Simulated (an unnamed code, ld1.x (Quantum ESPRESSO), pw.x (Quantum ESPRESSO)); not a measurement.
# tungsten (W): does the TM potential hold in the solid?

tungsten, norm-conserving Troullier–Martins (Kleinman–Bylander form), made with ld1.x (Quantum ESPRESSO) 7.5 (PBEsol, scalar-relativistic). Core [Xe] 4f14, reference 5d4 6s2 6p0. Waves: 6s (bound): rc 2.80 bohr; 5d (bound): rc 1.42 bohr; 5f channel at 0.15 Ry: rc 3.20 bohr; 6p (bound, empty): rc 3.00 bohr. Local part: the p channel. Core correction: none.

Atomic tests: cutoffs needed: 30 Ry and 45 Ry (the cutoffs (Ry, on a coarse ladder) from which the occupation-weighted sum of valence levels, in a spherical-Bessel basis at the reference potential, stays within 10 and 1 mRy of its value at 400 Ry); ghost test: no extra level below or beside the all-electron valence levels (s, d, f, p tested) (spherical-Bessel basis up to 400 Ry, 20 bohr box); largest excitation error: -170 meV (all-electron minus pseudo) for 5d3 6s0 6p0, out of 7 test configurations.

Crystal test: fcc W in pw.x 7.5, no spin, 14³ k-points, Fermi–Dirac smearing 0.01 Ry, cutoffs 55/220 Ry. The reference is all-electron LAPW (unnamed code) with the same functional, mesh and smearing; V0 and B0 come from Birch–Murnaghan fits to the pressures at five volumes. Errors are pseudo minus all-electron; Δ is the rms difference of the E(V) curves that follow from these fits, minima aligned, over ±6 % about the mean V0. Mesh and smearing are coarse, so the numbers serve the comparison and aren't converged zero-temperature values; the lattice is a test structure that the element need not adopt.

```csv
V (Å³/atom),P all-electron (GPa),P pseudo (GPa)
15.195,17.15,38.24
15.595,8.12,27.68
15.995,0.14,18.31
16.395,-6.90,10.00
16.795,-13.11,2.62
```

All-electron: a0 = 4.000 Å (V0 = 16.00 Å³/atom), B0 = 298.8 GPa.

Pseudopotential: mean pressure error (GPa): +18.29. The pressure does not cross zero within the volumes sampled, so no fit is given. The largest radius (3.20 bohr) exceeds half the bond length (2.67 bohr), so the spheres overlap, which is one possible source of error among others. This is a poor potential for the solid.

Task: At the middle volume, how do free energy and pressure move when the wave cutoff is lowered (ecutrho kept at four times it)?

Result:

```tsv
cutoff (Ry)	shift of F (meV/atom)	shift of P (GPa)
25	+317.4	-17.21
33	+18.4	-0.79
44	+9.7	+0.03
```

The run at the middle volume (104 k-points, 7 iterations) took about 7.2 s on one core of a shared host (Neoverse-V1, 64 threads, 495 GiB, load 34).
